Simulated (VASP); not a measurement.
# Si49H20 in VASP: notebook

The runs below take Si49H20 through single point, with RPBE, RPBE+D3(BJ), r2SCAN+rVV10.

Program: VASP 6.6.1. These are calculated values, not measurements. Logs are shortened: lines on timing, memory, paths and dates and some standing lists are left out, and cuts for length are marked.

## 1. Starting point

The cell holds a slab with vacuum, 69 atoms: a = 10.862 Å, b = 10.862 Å, c = 23.428 Å, α = 90.00°, β = 90.00°, γ = 90.00°.

The cell was built by a generator and needn't be a form met in nature.

## 2. Single point, RPBE

File INCAR:

```
SYSTEM = Si49H20
PREC     = Accurate       ! precision mode
ENCUT    = 400            ! plane-wave cutoff, eV
EDIFF    = 1E-6           ! SCF threshold, eV
ISMEAR   = 0              ! smearing method
SIGMA    = 0.05           ! smearing width, eV
LREAL    = Auto         
LASPH    = .True.         ! aspherical terms in the spheres
NELM     = 60             ! most SCF steps
ALGO     = Fast           ! electronic algorithm
ISIF     = 2              ! what is computed and relaxed
LWAVE    = .False.        ! write WAVECAR
LCHARG   = .False.        ! write CHGCAR
GGA      = RP             ! functional
NBANDS   = 148            ! bands
ISYM     = 0            
LUSENCCL = .False.
```

File KPOINTS:

```
regular mesh
0
Gamma
  1 1 1
  0 0 0
```

File POSCAR:

```
Si49H20                                 
1.0
    7.6805938572      7.6805938572      0.0000000000
   -7.6805938572      7.6805938572      0.0000000000
    0.0000000000      0.0000000000     23.4276500000
  Si              H             
    49    20
Selective dynamics
Direct
     0.6850383162351646    0.3150121100616958    0.4099184903561716   T   T   T
     0.8140858875300054    0.6823086022737935    0.4098333697256737   T   T   T
     0.0494579217264830    0.9506344573004785    0.4285072289814042   T   T   T
     0.3177077541478847    0.1859614263239600    0.4098209525643136   T   T   T
     0.9631238789279460    0.5402076259802737    0.4383994230680227   T   T   T
     0.2057066128554372    0.7942369069222830    0.4273967363389163   T   T   T
[... 32 lines left out ...]
     0.5026418868546390    0.9970600872451719    0.2028099566450843   T   T   T
     0.4954383358492415    0.5045680675757545    0.2026988497114668   T   T   T
     0.8750000000000000    0.3750000000000000    0.1455075519999980   F   F   F
     0.8750000000000000    0.8750000000000000    0.1455075519999980   F   F   F
     0.1250000000000000    0.1250000000000000    0.1455075519999980   F   F   F
     0.3750000000000000    0.3750000000000000    0.1455075519999980   F   F   F
     0.1250000000000000    0.6250000000000000    0.1455075519999980   F   F   F
     0.3750000000000000    0.8750000000000000    0.1455075519999980   F   F   F
     0.6250000000000000    0.1250000000000000    0.1455075519999980   F   F   F
     0.6250000000000000    0.6250000000000000    0.1455075519999980   F   F   F
     0.2550010235874236    0.7446273975958836    0.5223667086915713   T   T   T
     0.9516281893000027    0.2983718106999973    0.1067115139999970   F   F   F
     0.7983718106999973    0.4516281893000027    0.1067115139999970   F   F   F
     0.9516281893000027    0.7983718106999973    0.1067115139999970   F   F   F
     0.7983718106999973    0.9516281893000027    0.1067115139999970   F   F   F
     0.2016281893000027    0.0483718106999973    0.1067115139999970   F   F   F
     0.0483718106999973    0.2016281893000027    0.1067115139999970   F   F   F
[... 8 lines left out ...]
     0.7016281893000027    0.5483718106999973    0.1067115139999970   F   F   F
     0.5483718106999973    0.7016281893000027    0.1067115139999970   F   F   F
     0.3854560560986923    0.7799851084735716    0.5344095311556480   T   T   T
     0.1726207147695842    0.8119150971005193    0.5628575143623769   T   T   T
     0.2398815561407227    0.6092858544176868    0.5315903231516559   T   T   T
     0.0124524336931182    0.9876206492621189    0.4878064830548777   T   T   T
```

Potentials or basis: VASP PAW PBE potentials, release 64 (Si, H).

Command:

```console
cat potpaw_PBE.64/Si/POTCAR potpaw_PBE.64/H/POTCAR > POTCAR
mpirun -np 1 vasp_gam > vasp.out
```

OUTCAR:

```text
SYSTEM = Si49H20
   PREC = Accurate
   ENCUT = 400
   EDIFF = 1E-6
   ISMEAR = 0
   LREAL = Auto
   LASPH = .True.
   NELM = 60
   ISIF = 2
   GGA = RP
   ISYM = 0

 ion  position               nearest neighbor table
   1  0.685  0.315  0.410-   9 2.34  15 2.34   8 2.35  24 3.13  20 3.13
   2  0.814  0.682  0.410-  16 2.33  10 2.33   5 2.33  24 3.09
   3  0.049  0.951  0.429-  69 1.50  11 2.35  10 2.35   6 2.40
   4  0.318  0.186  0.410-  12 2.33  11 2.33   7 2.33  20 3.09
   5  0.963  0.540  0.438-   2 2.33   9 2.37  13 2.38
   6  0.206  0.794  0.427-  49 2.35  13 2.36  14 2.36   3 2.40
   7  0.460  0.037  0.438-   4 2.33  15 2.37  14 2.38
   8  0.539  0.461  0.440-   1 2.35  12 2.37  16 2.37
   9  0.874  0.390  0.377-   1 2.34   5 2.37  17 2.37  24 2.37
  10  0.883  0.872  0.376-   2 2.33   3 2.35  23 2.37  18 2.38
  11  0.128  0.117  0.376-   4 2.33   3 2.35  17 2.37  19 2.38
  12  0.388  0.377  0.378-   4 2.33   8 2.37  21 2.38  20 2.38
  13  0.113  0.630  0.377-  18 2.33   6 2.36  21 2.37   5 2.38
  14  0.370  0.887  0.377-  19 2.33   6 2.36  22 2.37   7 2.38
  15  0.610  0.126  0.377-   1 2.34   7 2.37  23 2.37  20 2.37
  16  0.623  0.612  0.378-   2 2.33   8 2.37  22 2.38  24 2.38
  17  0.998  0.252  0.324-  11 2.37   9 2.37  29 2.37  25 2.38
  18  0.002  0.750  0.312-  27 2.32  26 2.32  13 2.33  10 2.38
  19  0.250  0.998  0.312-  27 2.32  28 2.32  14 2.33  11 2.38
  20  0.498  0.251  0.312-  28 2.32  32 2.33  15 2.37  12 2.38   4 3.09   1 3.13
  21  0.249  0.501  0.325-  13 2.37  12 2.38  30 2.38  29 2.38
  22  0.499  0.751  0.325-  14 2.37  16 2.38  30 2.38  31 2.38
  23  0.748  0.002  0.324-  10 2.37  15 2.37  31 2.37  25 2.38
  24  0.749  0.502  0.312-  26 2.32  32 2.33   9 2.37  16 2.38   2 3.09   1 3.13
  25  0.873  0.127  0.265-  33 2.37  23 2.38  17 2.38  35 2.38
  26  0.876  0.625  0.257-  18 2.32  24 2.32  37 2.33  34 2.33
  27  0.124  0.876  0.256-  18 2.32  19 2.32  38 2.33  35 2.33
  28  0.375  0.124  0.257-  19 2.32  20 2.32  39 2.33  36 2.33
  29  0.126  0.375  0.265-  17 2.37  36 2.38  37 2.38  21 2.38
  30  0.373  0.627  0.265-  38 2.38  21 2.38  22 2.38  40 2.38
[... 17 lines left out ...]
  48  0.625  0.625  0.146-  64 1.49  65 1.49  34 2.34  40 2.34
  49  0.255  0.745  0.522-  67 1.49  68 1.49  66 1.49   6 2.35
  50  0.952  0.298  0.107-  41 1.49
  51  0.798  0.452  0.107-  41 1.49
  52  0.952  0.798  0.107-  42 1.49
  53  0.798  0.952  0.107-  42 1.49
  54  0.202  0.048  0.107-  43 1.49
  55  0.048  0.202  0.107-  43 1.49
[... 12 lines left out ...]
  68  0.240  0.609  0.532-  49 1.49
  69  0.012  0.988  0.488-   3 1.50

IMPORTANT INFORMATION: All symmetrisations will be switched off!
NOSYMM: (Re-)initialisation of all symmetry stuff for point group C_1.

----------------------------------------------------------------------------------------

                                     Primitive cell

  volume of cell :    2764.0655

  direct lattice vectors                    reciprocal lattice vectors
     7.680593857  7.680593857  0.000000000     0.065099133  0.065099133 -0.000000000
    -7.680593857  7.680593857  0.000000000    -0.065099133  0.065099133  0.000000000
     0.000000000  0.000000000 23.427650000     0.000000000 -0.000000000  0.042684606

  length of vectors
    10.862000000 10.862000000 23.427650000     0.092064077  0.092064077  0.042684606

  position of ions in fractional coordinates (direct lattice)
     0.685038316  0.315012110  0.409918490
     0.814085888  0.682308602  0.409833370
     0.049457922  0.950634457  0.428507229
     0.317707754  0.185961426  0.409820953
     0.963123879  0.540207626  0.438399423
     0.205706613  0.794236907  0.427396736
[... 61 lines left out ...]
     0.239881556  0.609285854  0.531590323
     0.012452434  0.987620649  0.487806483

  ion indices of the primitive-cell ions
   primitive index   ion index
                 1           1
                 2           2
                 3           3
                 4           4
                 5           5
                 6           6
[... 61 lines left out ...]
                68          68
                69          69

----------------------------------------------------------------------------------------

 KPOINTS: regular mesh

Automatic generation of k-mesh.
 Grid dimensions read from file:
 generate k-points for:    1    1    1

 Generating k-lattice:

  Cartesian coordinates                     Fractional coordinates (reciprocal lattice)
     0.065099133  0.065099133 -0.000000000     1.000000000  0.000000000  0.000000000
    -0.065099133  0.065099133  0.000000000     0.000000000  1.000000000  0.000000000
     0.000000000 -0.000000000  0.042684606     0.000000000  0.000000000  1.000000000

  Length of vectors
     0.092064077  0.092064077  0.042684606

  Shift w.r.t. Gamma in fractional coordinates (k-lattice)
     0.000000000  0.000000000  0.000000000

 Subroutine IBZKPT returns following result:
 ===========================================

 Found      1 irreducible k-points:

 Following reciprocal coordinates:
            Coordinates               Weight
  0.000000  0.000000  0.000000      1.000000
   k-points           NKPTS =      1   k-points in BZ     NKDIM =      1   number of bands    NBANDS=    148
   number of dos      NEDOS =    301   number of ions     NIONS =     69
   total plane-waves  NPLWV = 829440
   dimension x,y,z NGX =    72 NGY =   72 NGZ =  160
   dimension x,y,z NGXF=   144 NGYF=  144 NGZF=  320
   ions per type =              49  20
   NGX,Y,Z   is equivalent  to a cutoff of  11.02, 11.02, 11.35 a.u.
   NGXF,Y,Z  is equivalent  to a cutoff of  22.04, 22.04, 22.71 a.u.
 SYSTEM =  Si49H20
   PREC   = accura    normal or accurate (medium, high low for compatibility)
   ISTART =      0    job   : 0-new  1-cont  2-samecut
   ICHARG =      2    charge: 1-file 2-atom 10-const
   ISPIN  =      1    spin polarized calculation?
   LNONCOLLINEAR =      F non collinear calculations
   LSORBIT =      F    spin-orbit coupling
   LASPH  =      T    aspherical Exc in radial PAW
   ENCUT  =  400.0 eV  29.40 Ry    5.42 a.u.  17.71 17.71 38.20*2*pi/ulx,y,z
   NELM   =     60;   NELMIN=  2; NELMDL= -5     # of ELM steps
   EDIFF  = 0.1E-05   stopping-criterion for ELM
   LREAL  =      T    real-space projection
   EDIFFG = 0.1E-04   stopping-criterion for IOM
   NSW    =      0    number of steps for IOM
   IBRION =     -1    ionic relax: 0-MD 1-quasi-New 2-CG
   NFREE  =      0    steps in history (QN), initial steepest desc. (CG)
   ISIF   =      2    stress and relaxation
   ISYM   =      0    0-nonsym 1-usesym 2-fastsym
   POTIM  = 0.5000    time-step for ionic-motion
   TEBEG  =    0.0;   TEEND  =   0.0 temperature during run
   PSTRESS=    0.0 pullay stress
   NELECT =     216.0000    total number of electrons
   NUPDOWN=      -1.0000    fix difference up-down
   EMIN   =  10.00;   EMAX   =-10.00  energy-range for DOS
   EFERMI =   0.00;   METHOD = LEGACY
   ISMEAR =     0;   SIGMA  =   0.05  broadening in eV -4-tet -1-fermi 0-gaus
   EFERMI_NEDOS =   21; number of points for ismear=-14 and -15
   IALGO  =     68    algorithm
   IMIX   =      4    mixing-type and parameters
     AMIX     =   0.40;   BMIX     =  1.00
     AMIX_MAG =   1.60;   BMIX_MAG =  1.00
  volume/ion in A,a.u.               =      40.06       270.33
  Fermi-wavevector in a.u.,A,eV,Ry     =   0.699912  1.322641  6.665175  0.489877
  Thomas-Fermi vector in A             =   1.783921
   LORBIT       =      0    0 simple, 1 ext, 2 COOP (PROOUT), +10 PAW based schemes
   GGA     = RP    functional components
   LHFCALC =     F    Hartree Fock is set to
   AEXX    =    0.0000 exact exchange contribution
   IVDW    =     0    specifies the selected vdW correction
   LEPSILON=     F    determine dielectric tensor
   LRPA    =     F    only Hartree local field effects (RPA)
 non-spin polarized calculation
 RMM-DIIS sequential band-by-band and
 Gauss-broadening in eV      SIGMA  =   0.05
  energy-cutoff  :      400.00
  volume of cell :     2764.07
 maximum number of plane-waves:     25105
 NGX is ok and might be reduce to    70
   NGX = 35   NGY = 35   NGZ = 77

 number of electron     215.9999971 magnetization

 Free energy of the ion-electron system (eV)
  ---------------------------------------------------
  ext. energy  EPLUGINS =         0.00000000
  ---------------------------------------------------
  free energy    TOTEN  =      -309.64409866 eV

  energy without entropy =     -309.64409866  energy(sigma->0) =     -309.64409866

 E-fermi :  -0.8017     XC(G=0):  -4.2107

 val. band max:       -1.0643871940   @ k =   0.0000   0.0000   0.0000
 cond. band min:      -0.5372803459   @ k =   0.0000   0.0000   0.0000
 fundamental gap:      0.5271068481
 Fermi energy:        -0.8017102193

 k-point     1 :       0.0000    0.0000    0.0000
  band No.  band energies     occupation
      1     -12.5247      2.00000
      2     -11.6811      2.00000
      3     -11.6729      2.00000
      4     -11.6317      2.00000
      5     -11.2384      2.00000
      6     -11.2315      2.00000
[... 112 lines left out ...]
    119       1.1528      0.00000
    120       1.1972      0.00000
 [bands above 120 left out]

------------------------ aborting loop because EDIFF is reached ----------------------------------------

  FORCE on cell =-STRESS in cart. coord.  units (eV):
  Direction    XX          YY          ZZ          XY          YZ          ZX
  --------------------------------------------------------------------------------------
  -------------------------------------------------------------------------------------
  Total       37.1063844     25.9962844     12.6669940      0.0046824     -0.0365883      1.1814532
  in kB       21.5085383     15.0686220      7.3423625      0.0027141     -0.0212082      0.6848237
  external PRESSURE =      14.6398409 kB  Pullay stress =       0.0000000 kB

 VOLUME and BASIS-vectors are now :
 -----------------------------------------------------------------------------
  energy-cutoff  :      400.00
  volume of cell :     2764.07
      direct lattice vectors                 reciprocal lattice vectors
     7.680593857  7.680593857  0.000000000     0.065099133  0.065099133 -0.000000000
    -7.680593857  7.680593857  0.000000000    -0.065099133  0.065099133  0.000000000
     0.000000000  0.000000000 23.427650000     0.000000000 -0.000000000  0.042684606

 POSITION                                       TOTAL-FORCE (eV/Angst)
 -----------------------------------------------------------------------------------
      2.84202      7.68098      9.60343        -0.086084      0.000050     -0.028377
      1.01213     11.49320      9.60143         0.125787     -0.018743     -0.049062
     -6.92157      7.68130     10.03892        -0.036216     -0.000186      0.157095
      1.01189      3.86848      9.60114         0.125797      0.018898     -0.048945
      3.24825     11.54648     10.27067        -0.033916     -0.030938      0.187944
     -4.52026      7.68016     10.01290         0.005970      0.000031      0.097317
[... 61 lines left out ...]
     -2.83724      6.52211     12.45391         0.030756     -0.004606      0.035174
     -7.48987      7.68116     11.42816        -0.023861      0.000263      0.034427
 -----------------------------------------------------------------------------------
    total drift:                               -0.000151      0.000302     -0.036705

  FREE ENERGIE OF THE ION-ELECTRON SYSTEM (eV)
  ---------------------------------------------------
  free  energy   TOTEN  =      -309.6440986615 eV

  energy  without entropy=     -309.6440986615  energy(sigma->0) =     -309.64409866
```

It took 1.8 min on 1 × NVIDIA H100 80GB with 1 thread of AMD EPYC 7R13 (Zen 3), shared host; peak memory 1.9 GiB.

What came out:

| Property | Result |
| --- | --- |
| Free energy | -309.6441 eV |
| Largest force | 0.440 eV/Å |
| Band gap on the k mesh | 0.53 eV, direct |

Forces in eV/Å, atoms in the order of the input:
```
Si  -0.086  0.000 -0.028
Si   0.126 -0.019 -0.049
Si  -0.036  0.000  0.157
Si   0.126  0.019 -0.049
Si  -0.034 -0.031  0.188
Si   0.006  0.000  0.097
Si  -0.034  0.031  0.186
Si   0.048  0.001  0.196
Si  -0.012 -0.022  0.127
Si  -0.027 -0.040  0.095
Si  -0.027  0.041  0.095
Si   0.022 -0.007  0.113
Si  -0.002 -0.039  0.096
Si  -0.002  0.039  0.096
Si  -0.011  0.022  0.127
Si   0.022  0.007  0.114
Si   0.016 -0.002  0.034
Si  -0.035 -0.058  0.094
Si  -0.035  0.058  0.095
Si   0.000 -0.010  0.178
Si   0.001  0.000  0.021
Si   0.001  0.000  0.021
Si   0.016  0.002  0.034
Si   0.000  0.010  0.178
Si   0.015  0.000 -0.007
Si  -0.011  0.005 -0.028
Si  -0.014  0.000 -0.046
Si  -0.011 -0.004 -0.028
Si  -0.009 -0.011 -0.008
Si   0.009  0.000 -0.022
Si  -0.009  0.011 -0.008
Si  -0.006  0.000 -0.039
Si   0.021  0.000 -0.048
Si  -0.003 -0.006 -0.054
Si   0.001  0.000 -0.038
Si  -0.003  0.006 -0.054
Si   0.024  0.003 -0.054
Si   0.024  0.000 -0.048
Si   0.024 -0.003 -0.053
Si  -0.009  0.000 -0.048
Si   0.260  0.027 -0.219
Si  -0.348 -0.017 -0.268
Si  -0.349  0.018 -0.268
Si  -0.325 -0.001 -0.238
Si   0.295 -0.003 -0.275
Si   0.295  0.003 -0.274
Si   0.260 -0.026 -0.218
Si  -0.326  0.001 -0.239
Si   0.062 -0.001  0.168
H   -0.327 -0.023 -0.034
H    0.309  0.023  0.043
H   -0.304  0.027  0.060
H    0.337 -0.026 -0.056
H   -0.304 -0.027  0.060
H    0.337  0.026 -0.056
H   -0.303  0.026  0.057
H    0.343 -0.030 -0.046
H   -0.340  0.008 -0.046
H    0.312 -0.016  0.040
H   -0.339 -0.008 -0.046
H    0.312  0.016  0.040
H   -0.327  0.023 -0.034
H    0.309 -0.023  0.043
H   -0.303 -0.026  0.057
H    0.343  0.030 -0.046
H    0.027  0.008  0.040
H    0.000 -0.007  0.052
H    0.031 -0.005  0.035
H   -0.024  0.000  0.034
```

Levels at points of the mesh, in eV from the valence-band top:
```
           k point  band 104  band 105  band 106  band 107  band 108  band 109  band 110  band 111  band 112  band 113
(0.00, 0.00, 0.00)     -0.49     -0.36     -0.28     -0.13      0.00      0.53      1.14      1.24      1.29      1.32
```

Caveat: the PAW data sets were made with another functional, which shifts forces and pressure a little.

## 3. Single point, RPBE+D3(BJ)

INCAR, as its differences from that of step 2:

```diff
@@ -14,2 +14,3 @@
 GGA      = RP             ! functional
+IVDW     = 12             ! dispersion correction
 NBANDS   = 148            ! bands
```

KPOINTS is that of step 2.

POSCAR is that of step 2.

Potentials or basis: VASP PAW PBE potentials, release 64 (Si, H).

Command:

```console
cat potpaw_PBE.64/Si/POTCAR potpaw_PBE.64/H/POTCAR > POTCAR
mpirun -np 1 vasp_gam > vasp.out
```

Run time: 2.1 min. Hardware: 1 × NVIDIA H100 80GB with 1 thread of AMD EPYC 7R13 (Zen 3), shared host; peak memory 1.9 GiB.

Results (log left out):

```yaml
Free_energy: -363.3716 eV
Largest_force: 0.469 eV/Å
Band_gap_on_the_k_mesh: 0.53 eV, direct
Dispersion_energy_per_atom: -0.779 eV
```

Forces in eV/Å, atoms in the order of the input:
```
Si  -0.006  0.000 -0.002
Si  -0.003  0.025  0.089
Si   0.287  0.000 -0.371
Si  -0.002 -0.025  0.090
Si  -0.020  0.047 -0.369
Si  -0.153  0.000 -0.242
Si  -0.021 -0.047 -0.370
Si   0.018  0.000 -0.375
Si  -0.116  0.198 -0.261
Si   0.142  0.198 -0.271
Si   0.142 -0.197 -0.271
Si   0.138  0.247 -0.259
Si  -0.196 -0.020 -0.120
Si  -0.197  0.020 -0.120
Si  -0.116 -0.198 -0.262
Si   0.138 -0.247 -0.259
Si  -0.006  0.006 -0.119
Si   0.063  0.116 -0.009
Si   0.064 -0.115 -0.008
Si   0.026  0.048 -0.209
Si  -0.016  0.007 -0.097
Si  -0.016 -0.007 -0.098
Si  -0.006 -0.006 -0.119
Si   0.026 -0.047 -0.209
Si   0.014  0.000 -0.003
Si  -0.006  0.007  0.078
Si  -0.014  0.000  0.035
Si  -0.006 -0.007  0.078
Si  -0.010 -0.014  0.004
Si   0.008  0.000 -0.006
Si  -0.010  0.014  0.004
Si  -0.013  0.000  0.068
Si  -0.017  0.000  0.154
Si   0.037 -0.005  0.146
Si   0.038  0.000  0.159
Si   0.037  0.005  0.146
Si  -0.014  0.005  0.150
Si  -0.015  0.000  0.155
Si  -0.014 -0.005  0.150
Si   0.026  0.000  0.151
Si   0.242  0.026  0.263
Si  -0.326 -0.016  0.216
Si  -0.326  0.017  0.215
Si  -0.304  0.000  0.244
Si   0.274  0.000  0.211
Si   0.274  0.000  0.211
Si   0.242 -0.026  0.263
Si  -0.305  0.000  0.244
Si  -0.060 -0.001 -0.239
H   -0.295 -0.023  0.035
H    0.277  0.022  0.112
H   -0.272  0.027  0.129
H    0.305 -0.026  0.013
H   -0.272 -0.027  0.130
H    0.305  0.026  0.013
H   -0.271  0.025  0.126
H    0.312 -0.030  0.024
H   -0.308  0.008  0.024
H    0.281 -0.016  0.109
H   -0.308 -0.008  0.024
H    0.281  0.016  0.110
H   -0.295  0.023  0.036
H    0.277 -0.022  0.112
H   -0.271 -0.025  0.126
H    0.312  0.030  0.023
H    0.009  0.003 -0.003
H    0.000 -0.006  0.009
H    0.013  0.001 -0.007
H    0.001  0.000 -0.006
```

Levels at points of the mesh, in eV from the valence-band top:
| k point | band 104 | band 105 | band 106 | band 107 | band 108 | band 109 | band 110 | band 111 | band 112 | band 113 |
| --- | --- | --- | --- | --- | --- | --- | --- | --- | --- | --- |
| (0.00, 0.00, 0.00) | -0.49 | -0.36 | -0.28 | -0.13 | 0.00 | 0.53 | 1.14 | 1.24 | 1.29 | 1.32 |

Caveat: the PAW data sets were made with another functional, which shifts forces and pressure a little. Expect the measured gap to be larger: semilocal functionals such as RPBE lack the derivative discontinuity.

(Part 1 of 2 ends here.)
